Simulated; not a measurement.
**How much does Al in Ru(0001), 2x2 scatter?**

Aim: the resistance that Al in Ru(0001), 2x2 adds to the host.

Main program and level: unnamed code; plane-wave DFT, PBE, PAW files; ballistic transport by layer matching (Landauer), zero bias; PAW set soft_1, in the first sound run; inputs show where later runs differ.

## Step 1: The structure

The cell holds 64 atoms: 63 Ru and 1 Al. Its edges and angles: a = 5.412 Å, b = 5.412 Å, c = 34.255 Å, α = 90.0°, β = 90.0°, γ = 120.0°. It derives from Ru. Regions: lead, 40 atoms (40 Ru); scattering region, 24 atoms (23 Ru and 1 Al). The structure is stacked along c, and the current runs across the ab planes.

## Step 2: Transmission at ideal sites

The defect sits in one plane of the supercell, all atoms on ideal sites; the layers about the cell's end are the lead. The mesh across the current, 12×12, is finer than the density's, because channels open and close sharply across the zone. Energies from -0.1 to 0.1 eV in steps of 0.05 eV are too few for the program's thermal sum, so it prints no conductance; for a metal the transmission near the Fermi level serves, at a fraction of the cost.

Contents of input.yaml:

```yaml
crystal:
  lattice:
    - [5.4116, 0.0, 0.0]
    - [-2.7058, 4.6865830751, 0.0]
    - [0.0, 0.0, 34.2552]
  atoms:
    - { symbol: Ru, position: [0.1666666667, 0.3333333333, 0.03125] }
    - { symbol: Ru, position: [0.1666666667, 0.8333333333, 0.03125] }
    - { symbol: Ru, position: [0.6666666667, 0.3333333333, 0.03125] }
    - { symbol: Ru, position: [0.6666666667, 0.8333333333, 0.03125] }
    - { symbol: Ru, position: [0.3333333333, 0.1666666667, 0.09375] }
    - { symbol: Ru, position: [0.3333333333, 0.6666666667, 0.09375] }
    - { symbol: Ru, position: [0.8333333333, 0.1666666667, 0.09375] }
    - { symbol: Ru, position: [0.8333333333, 0.6666666667, 0.09375] }
    - { symbol: Ru, position: [0.1666666667, 0.3333333333, 0.15625] }
    - { symbol: Ru, position: [0.1666666667, 0.8333333333, 0.15625] }
    - { symbol: Ru, position: [0.6666666667, 0.3333333333, 0.15625] }
    - { symbol: Ru, position: [0.6666666667, 0.8333333333, 0.15625] }
    - { symbol: Ru, position: [0.3333333333, 0.1666666667, 0.21875] }
    - { symbol: Ru, position: [0.3333333333, 0.6666666667, 0.21875] }
    - { symbol: Ru, position: [0.8333333333, 0.1666666667, 0.21875] }
    - { symbol: Ru, position: [0.8333333333, 0.6666666667, 0.21875] }
    - { symbol: Ru, position: [0.1666666667, 0.3333333333, 0.28125] }
    - { symbol: Ru, position: [0.1666666667, 0.8333333333, 0.28125] }
    - { symbol: Ru, position: [0.6666666667, 0.3333333333, 0.28125] }
    - { symbol: Ru, position: [0.6666666667, 0.8333333333, 0.28125] }
    - { symbol: Ru, position: [0.3333333333, 0.1666666667, 0.34375] }
    - { symbol: Ru, position: [0.3333333333, 0.6666666667, 0.34375] }
    - { symbol: Ru, position: [0.8333333333, 0.1666666667, 0.34375] }
    - { symbol: Ru, position: [0.8333333333, 0.6666666667, 0.34375] }
    - { symbol: Ru, position: [0.1666666667, 0.3333333333, 0.40625] }
    - { symbol: Ru, position: [0.1666666667, 0.8333333333, 0.40625] }
    - { symbol: Ru, position: [0.6666666667, 0.3333333333, 0.40625] }
    - { symbol: Ru, position: [0.6666666667, 0.8333333333, 0.40625] }
    - { symbol: Ru, position: [0.3333333333, 0.1666666667, 0.46875] }
    - { symbol: Ru, position: [0.3333333333, 0.6666666667, 0.46875] }
    - { symbol: Ru, position: [0.8333333333, 0.1666666667, 0.46875] }
    - { symbol: Ru, position: [0.8333333333, 0.6666666667, 0.46875] }
    - { symbol: Al, position: [0.1666666667, 0.3333333333, 0.53125] }
    - { symbol: Ru, position: [0.1666666667, 0.8333333333, 0.53125] }
    - { symbol: Ru, position: [0.6666666667, 0.3333333333, 0.53125] }
    - { symbol: Ru, position: [0.6666666667, 0.8333333333, 0.53125] }
    - { symbol: Ru, position: [0.3333333333, 0.1666666667, 0.59375] }
    - { symbol: Ru, position: [0.3333333333, 0.6666666667, 0.59375] }
    - { symbol: Ru, position: [0.8333333333, 0.1666666667, 0.59375] }
    - { symbol: Ru, position: [0.8333333333, 0.6666666667, 0.59375] }
    - { symbol: Ru, position: [0.1666666667, 0.3333333333, 0.65625] }
    - { symbol: Ru, position: [0.1666666667, 0.8333333333, 0.65625] }
    - { symbol: Ru, position: [0.6666666667, 0.3333333333, 0.65625] }
    - { symbol: Ru, position: [0.6666666667, 0.8333333333, 0.65625] }
    - { symbol: Ru, position: [0.3333333333, 0.1666666667, 0.71875] }
    - { symbol: Ru, position: [0.3333333333, 0.6666666667, 0.71875] }
    - { symbol: Ru, position: [0.8333333333, 0.1666666667, 0.71875] }
    - { symbol: Ru, position: [0.8333333333, 0.6666666667, 0.71875] }
    - { symbol: Ru, position: [0.1666666667, 0.3333333333, 0.78125] }
    - { symbol: Ru, position: [0.1666666667, 0.8333333333, 0.78125] }
    - { symbol: Ru, position: [0.6666666667, 0.3333333333, 0.78125] }
    - { symbol: Ru, position: [0.6666666667, 0.8333333333, 0.78125] }
    - { symbol: Ru, position: [0.3333333333, 0.1666666667, 0.84375] }
    - { symbol: Ru, position: [0.3333333333, 0.6666666667, 0.84375] }
    - { symbol: Ru, position: [0.8333333333, 0.1666666667, 0.84375] }
    - { symbol: Ru, position: [0.8333333333, 0.6666666667, 0.84375] }
    - { symbol: Ru, position: [0.1666666667, 0.3333333333, 0.90625] }
    - { symbol: Ru, position: [0.1666666667, 0.8333333333, 0.90625] }
    - { symbol: Ru, position: [0.6666666667, 0.3333333333, 0.90625] }
    - { symbol: Ru, position: [0.6666666667, 0.8333333333, 0.90625] }
    - { symbol: Ru, position: [0.3333333333, 0.1666666667, 0.96875] }
    - { symbol: Ru, position: [0.3333333333, 0.6666666667, 0.96875] }
    - { symbol: Ru, position: [0.8333333333, 0.1666666667, 0.96875] }
    - { symbol: Ru, position: [0.8333333333, 0.6666666667, 0.96875] }
kpoints:
  mp_grid: { grid: [5, 5, 1] }
hamiltonian:
  xc: pbe
  pseudopotentials: { kind: paw, paw: { folder: soft_1 } }
scf:
  occupations: { method: fermi_dirac, width: 0.1 }
output:
  transmission: { leads: [[0, 8]], kmesh: [12, 12], e_range: [-0.1, 0.1], de: 0.05 }
  write_potential: true
  write_density: true
  volumetric_format: npy
  elf: true
```

On the command line:

```sh
> dft run input.yaml --threads 4 --pin off --max-ram 15360MiB --backend cpu --events-out ev --progress --plain --runs-dir out
```

Numbers of over 12 decimals in the logs are rounded to 6 here.

Log:

```text
Engine: dft, x86_64-unknown-linux-gnu
Pseudopotentials: kind: paw
Pseudopotential: Ru, paw, valence charge 16, recommended cutoff 420 eV (normal), soft_1/Ru.paw
Pseudopotential: Al, paw, valence charge 3, recommended cutoff 420 eV (normal), soft_1/Al.paw
Functional definition: PBE
  parameter kappa = 0.804
  parameter beta = 0.066725
  exchange = pbe_x(kappa = kappa, mu = beta*pi^2/3)
  correlation = pbe_c(beta = beta)
Crystal: 64 atoms, lattice volume = 868.777 Å³
Basis set: ecut = 420 eV, 16909 PW (Γ)
Bands: 607, of which v1, the nominal top of the filled ones, is band 506 counted from 1 (505 counted from 0)
Symmetry: 12 space group operations
Space group: P-6m2 (ITA 187), of the structure as read, at distance tolerance 9.5e-5 Å
k-points: 5 of 25 (time reversal used)
Non-local potential: Ru, projectors of the file, l = 0: 3, l = 1: 2, l = 2: 2, l = 3: 1
Non-local potential: Al, projectors of the file, l = 0: 2, l = 1: 2, l = 2: 1
PAW form: soft (Blöchl's): semilocal exchange-correlation on the pseudo side does not see the compensation charge
PAW one-centre angular grid: Ru, 590 points (default); XC on 64 Gauss nodes
PAW one-centre angular grid: Al, 110 points (default); XC on 64 Gauss nodes
Initial density: superposition of atomic densities (chi_scale 0.1, normalization cell, long waves 25 % of neutral atoms (reshape's long-wave potential 1.25 eV rms, cloud 2.67 Å wide))
Initial wavefunctions: pseudopotential atomic-orbital guess
Functional: x = pbe(κ = 0.804, μ = 0.219515), c = pbe(β = 0.066725)
SCF iter   1: F=—  HF=-370964.700997 eV  |F-HF|=—  |Δ(HF+E_count)|=         —  Δρ=1.52e-1  dr2=8.14e3  ethr=3.10e-3  ⟨swp⟩=5.0  Hψ=9711  notcnv=0  defer=9
preconditioner: auto → Kerker (q_TF=auto, 2.798 Å⁻¹)  [metal: Δε(μ)=0.029 eV  Ē_g=5.400 eV  σ=0.100 eV  W_gap=0.07  n_scr=348 (ndim 8)  ℏωp=28.4 eV  f_vac=0.000  D(μ)=59.89/eV (n_scr^D=572)]
SCF iter   2: F=—  HF=-370920.354899 eV  |F-HF|=—  |Δ(HF+E_count)|=    4.43e1  Δρ=8.14e-2  dr2=3.76e3  ethr=3.10e-3  ⟨swp⟩=2.0  Hψ=5563  notcnv=0  defer=59
SCF iter   3: F=—  HF=-370900.080685 eV  |F-HF|=—  |Δ(HF+E_count)|=    2.03e1  Δρ=1.72e-2  dr2=2.17e2  ethr=3.10e-3  ⟨swp⟩=2.4  Hψ=5818  notcnv=0  defer=33
SCF iter   4: F=—  HF=-370898.592838 eV  |F-HF|=—  |Δ(HF+E_count)|=    1.49e0  Δρ=5.30e-3  dr2=4.55e0  ethr=3.10e-3  ⟨swp⟩=2.0  Hψ=3790  notcnv=0  defer=40
SCF iter   5: F=—  HF=-370898.556447 eV  |F-HF|=—  |Δ(HF+E_count)|=   3.64e-2  Δρ=1.81e-3  dr2=8.86e-1  ethr=4.50e-4  ⟨swp⟩=1.0  Hψ=2995  notcnv=0  defer=40
SCF iter   6: F=—  HF=-370898.548373 eV  |F-HF|=—  |Δ(HF+E_count)|=   8.07e-3  Δρ=3.95e-4  dr2=3.91e-3  ethr=8.76e-5  ⟨swp⟩=1.0  Hψ=2995  notcnv=0  defer=40
SCF iter   7: F=—  HF=-370898.548310 eV  |F-HF|=—  |Δ(HF+E_count)|=   6.27e-5  Δρ=9.88e-5  dr2=3.52e-4  ethr=3.87e-7  ⟨swp⟩=2.0  Hψ=3729  notcnv=0  defer=40
SCF iter   8: F=—  HF=-370898.548239 eV  |F-HF|=—  |Δ(HF+E_count)|=   7.13e-5  Δρ=2.74e-5  dr2=8.70e-5  ethr=3.48e-8  ⟨swp⟩=2.0  Hψ=3000  notcnv=0  defer=40
SCF iter   9: F=—  HF=-370898.550596 eV  |F-HF|=—  |Δ(HF+E_count)|=   2.36e-3  Δρ=7.89e-6  dr2=1.92e-5  ethr=8.61e-9  ⟨swp⟩=2.0  Hψ=3031  notcnv=0  defer=40
SCF iter  10: F=—  HF=-370898.550596 eV  |F-HF|=—  |Δ(HF+E_count)|=   7.95e-8  Δρ=2.50e-6  dr2=6.33e-7  ethr=1.90e-9  ⟨swp⟩=1.0  Hψ=2995  notcnv=0  defer=40
SCF iter  11: F=-370898.550596 eV  HF=-370898.550596 eV  |F-HF|=2.54e-8  |Δ(HF+E_count)|=   1.66e-8  Δρ=6.58e-7  dr2=2.63e-8  ethr=9.89e-12  ⟨swp⟩=8.4  Hψ=7020  notcnv=0
SCF 1 converged in 11 iterations: F = -370898.550596 eV  dr2 = 2.63e-8
  greatest PAW one-centre occupation: 1.000 electrons in one spin orbital (limit 2), on the Ru atom at site 39 (counted from 0), in its partial waves of l = 0
transmission: 120 of 1197 steps passed
transmission: 240 of 1197 steps passed
[...]
transmission: 1197 of 1197 steps passed
SCF converged after 11 iterations
Free energy (F): -370898.550596 eV
Harris-Foulkes:  -370898.550596 eV  (|F-HF|=2.54e-8)
Internal energy: -370896.473244 eV  (E = F + TS)
E sigma→0 (E₀):  -370897.511920 eV
Entropy (-TS):   -2.077352 eV (-32.459 meV/atom)
Fermi energy:    23.128966 eV
--- Per-component energies (eV) ---
  E_band       = -3692.809624
  E_kinetic    = 29035.529494
  E_local      = -84302.329527  (includes V_loc(G=0)·N_el)
  E_nonlocal   = 26000.668961
  E_hartree    = 28593.712640
  E_xc         = -10759.035433
  E_vxc        = -13588.462610  (∫ρ·V_xc dr)
  E_paw        = -221065.871828  (= ΣΔE_a)
  E_vpaw       = -18025.688093  (= ΣTr[D̂ρ^β])
  E_aug_tail   = 0.039324  (compensation charges beyond the density's cutoff)
  E_ewald      = -138399.186874
  E_smearing   = -2.077352  (= −TS)
  E_closure    = 0.000000  (closes the sum)
  Σ components = -370898.550596   (vs F -370898.550596, Δ=0.00e0)
--- Band table (eV; the first three rows and the last of 5) ---
  k-point 0: bands = [... 502 lower, 23.8861, 23.8965, 23.9142, 23.9173, 23.9173, 24.0106, 24.0106, 24.0818, ... 97 higher]
  k-point 1: bands = [... 502 lower, 23.3217, 23.4764, 23.4875, 23.6395, 23.6439, 23.6805, 23.6911, 23.7042, ... 97 higher]
  k-point 2: bands = [... 502 lower, 22.8717, 22.8835, 22.9260, 22.9513, 22.9882, 22.9915, 23.1061, 23.1074, ... 97 higher]
  k-point 4: bands = [... 502 lower, 22.7438, 22.7781, 22.8336, 22.8553, 22.9291, 23.0321, 23.0692, 23.1168, ... 97 higher]
--- Transmission ---
  basis      : 223 plane waves across, 63 finite elements along
  points     : 19, standing for a mesh of 12 x 12
  energies   : 5 from -0.100000 to 0.100000 eV about the Fermi level, 0.050000 eV apart; the leads are filled to 0.000000 eV, and channels, transmission and decay are at 0.000000 eV
  crystal 0  : Ru8, at the sites [0, 8], period 4.2819 Å, over 32.11 Å; its Hamiltonian steps by up to 3.2 meV
    offset         : up to 0.0000 Å between an atom of the period and one for which it stands
    channels       : 5.930556e0 a spin
    conductance    : none, the energies end too early or step too widely for 300 K: set another output.transmission.e_range or a lower de, or, where they end at an eighth of basis.ecutwfc, a higher one
  junction   : crystal 0 to crystal 0, 1.44 to 31.42 Å
    transmission   : 3.339207e0 a spin
    conductance    : none, the energies end too early or step too widely for 300 K: set another output.transmission.e_range or a lower de, or, where they end at an eighth of basis.ecutwfc, a higher one
```

Run time: 5.5 min. Hardware: 4 threads of Intel Xeon Platinum 8259CL at 2.50GHz (Skylake/Cascade Lake), shared host; peak memory 8.1 GiB.

This run has no spin polarisation although its electron count is odd.

This step gave:

- free energy: -370898.5506 eV
- energy at zero smearing: -370897.5119 eV
- Fermi energy: 23.13 eV
- cell area: 25.36 Å²
- transmission per spin nearest the Fermi level: 3.339
- open channels per spin nearest the Fermi level: 5.931
- step of the lead's potential: 3.2 meV

Per spin. The transmission, zone mean by energy, zero at the Fermi level:

| energy (eV) | transmission, zone mean |
| --- | --- |
| -0.1000 | 3.35 |
| -0.0500 | 3.39 |
| 0.0000 | 3.34 |
| 0.0500 | 3.34 |
| 0.1000 | 3.23 |

Per spin. Table of open channels, zone mean, lead by energy, zero at the Fermi level:

```
energy (eV)  open channels, zone mean, lead
    -0.1000                            5.64
    -0.0500                            6.01
     0.0000                            5.93
     0.0500                            5.64
     0.1000                            5.22
```

Transmission over k1 and k2. At 0.0000 eV from the Fermi level.

Ten even steps from '_' (1.04) to '@' (9.16):
```
----........----::____::
....::::..::::....______
__..::--------::..______
......--++##++--......::
--..::--##@@@@##--::..--
----::--++@@@@@@++--::--
----..::--##@@@@##--::..
..::......--++##++--....
________..::--------::..
..______....::::..::::..
--::____::----........--
----..__..------..__..--
```
Columns: k1 (b1) from -0.5 to 0.417; rows upwards: k2 (b2) from -0.5 to 0.417.

Open channels over k1 and k2. At 0.0000 eV from the Fermi level.

Values, 12 rows by 12 columns:
```
 6.0  7.0  5.0  4.0  4.0  5.0  7.0  6.0  7.0  5.0  5.0  7.0
 4.0  5.0  5.0  5.0  5.0  5.0  5.0  5.0  4.0  5.0  4.0  5.0
 3.0  4.0  5.0  7.0  7.0  7.0  7.0  5.0  4.0  3.0  5.0  5.0
 4.0  4.0  5.0  7.0  7.0 11.0  7.0  7.0  5.0  4.0  4.0  7.0
 6.0  5.0  5.0  7.0 11.0 12.0 12.0 11.0  7.0  5.0  5.0  6.0
 6.0  7.0  5.0  7.0  7.0 12.0 12.0 12.0  7.0  7.0  5.0  7.0
 6.0  6.0  5.0  5.0  7.0 11.0 12.0 12.0 11.0  7.0  5.0  5.0
 4.0  7.0  4.0  4.0  5.0  7.0  7.0 11.0  7.0  7.0  5.0  4.0
 3.0  5.0  5.0  3.0  4.0  5.0  7.0  7.0  7.0  7.0  5.0  4.0
 4.0  5.0  4.0  5.0  4.0  5.0  5.0  5.0  5.0  5.0  5.0  5.0
 6.0  7.0  5.0  5.0  7.0  6.0  7.0  5.0  4.0  4.0  5.0  7.0
 6.0  6.0  4.0  3.0  4.0  6.0  6.0  6.0  4.0  3.0  4.0  6.0
```
Columns: k1 (b1) from -0.5 to 0.417; rows upwards: k2 (b2) from -0.5 to 0.417.

ELF in the ca plane at fractional y = 0.333, with atoms of Ru and Al within 0.2 Å of it. It is the smooth field of the valence electrons, not physical close to the nuclei.

Ten even steps from '0' (0.03) to '9' (0.60), each cell a mean:
```
44444346643444444357634667664367534444443466
44444346643444444356534444444356534444443466
57754444444457744444444478644444444577544444
89985443344599974443444699964443444899954433
99895454453698984454444798974444544898954544
89984443344599974443444699964433444799844433
46654434434456644444444467644444344466544344
44444346643444444357534444444367534444443466
44444346643434444356534677764366534444343466
57754444444457744444446754575444444577544444
89995443344599974443468500168643444899954433
99895354453598984454578405058754544898954544
89984443344599974443457610167543444799844433
46654434434456644444445765675444444466544344
```
Columns run along c (16.0 Å, from fractional 0.27 to 0.73 of the cell), rows up along a (5.4 Å). Atoms in or near the plane, at fractional coordinates: Ru at (0.28, 0.17), Ru at (0.28, 0.67), Ru at (0.41, 0.17), Ru at (0.41, 0.67), Al at (0.53, 0.17), Ru at (0.53, 0.67), Ru at (0.66, 0.17), Ru at (0.66, 0.67).

Electrostatic potential energy in the ca plane at fractional y = 0.333, with atoms of Ru and Al within 0.2 Å of it. With pseudopotentials it is smooth inside the atoms' cores, unlike the true potential.

Ten even steps from '0' (-70 eV) to '9' (23 eV), each cell a mean:
```
99999986689999999976799999999876799999999866
99999986689999999976799999999876899999999866
86579998899975689998899865689988999865799988
41038999999730158999999620269999998410389999
30027999999610038999999500059999998300279999
51148999999831159999999621279999998511489999
86689998899986789998899976799988999866899988
99999986689999999976799999999876799999999866
99999986689999999976799999999876899999999866
86579998899975689998899988899988999865799988
41038999999730158999999899889999998410389999
30027999999610038999999899989999998300279999
51148999999831259999999889889999998511489999
86689998899986789998899988899988999866899988
```
Columns run along c (16.0 Å, from fractional 0.27 to 0.73 of the cell; values clipped at the 3rd and 97th percentile), rows up along a (5.4 Å). Atoms in or near the plane, at fractional coordinates: Ru at (0.28, 0.17), Ru at (0.28, 0.67), Ru at (0.41, 0.17), Ru at (0.41, 0.67), Al at (0.53, 0.17), Ru at (0.53, 0.67), Ru at (0.66, 0.17), Ru at (0.66, 0.67).

Valence density in the ca plane at fractional y = 0.333, with atoms of Ru and Al within 0.2 Å of it. It is the smooth field of the valence electrons, not physical close to the nuclei.

Ten even steps from '0' (0 e/Å³) to '9' (11 e/Å³), each cell a mean:
```
00000001100000000001100000000011000000000011
00000001100000000001100000000011000000000011
01210000000012100000000012100000000012100000
26630000000037620000000157410000000267300000
48951000000159830000000279620000000389510000
25630000000036520000000146410000000256300000
01100000000001100000000011100000000011000000
00000001100000000001100000000011000000000011
00000001100000000001100000000011000000000011
01210000000012100000000000000000000012100000
26630000000037620000000000000000000267300000
48951000000159830000000000000000000389510000
25630000000036520000000000000000000256300000
01100000000001100000000000000000000011000000
```
Columns run along c (16.0 Å, from fractional 0.27 to 0.73 of the cell), rows up along a (5.4 Å). Atoms in or near the plane, at fractional coordinates: Ru at (0.28, 0.17), Ru at (0.28, 0.67), Ru at (0.41, 0.17), Ru at (0.41, 0.67), Al at (0.53, 0.17), Ru at (0.53, 0.67), Ru at (0.66, 0.17), Ru at (0.66, 0.67).

Over the solved energies the transmission per spin lies between 3.23 and 3.39, out of 5.69 channels of the lead on average (up to 6.01).

## Step 3: Resistance at ideal sites

This step: plane-wave DFT, PBE, PAW files; ballistic transport by layer matching (Landauer), zero bias; area resistance of the defect plane and resistivity an atomic per cent; PAW set soft_1.

This step gave:

| Item | Value |
| --- | --- |
| area resistance | 0.4169 fΩ m² |
| T over the leads' mean channel count | 0.5726 |
| resistivity per at.% scaled from this dense plane, with the factor 3/4 for isotropic scattering | 5.842 µΩ cm |

Averaged over the energies near the Fermi level, 57.3 % of the channels pass, which makes 0.417 fΩ m².

By hand, with T and the leads' channels N averaged over the energies near the Fermi level: RA = A (h/2e²)(1/T − 1/N) = 25.36×10⁻²⁰ m² × 12 906 Ω × (1/3.356 − 1/5.861) = 0.417 fΩ m². Per atomic per cent: RA × A / V_atom × 0.01 × 3/4 = 5.84 µΩ cm, with the host's V_atom = 13.57 Å³.

(Continued in part 2 of 3.)

[Logs are printed without paths, hosts, clocks, repeated set-up lines and the standing remarks that a program may print on its own settings, such as how far it seeks lower states.]

[Hosts, paths, dates, database ids (printed as entryN), source tags and the programs' standing remarks are cut or masked in the printed files.]
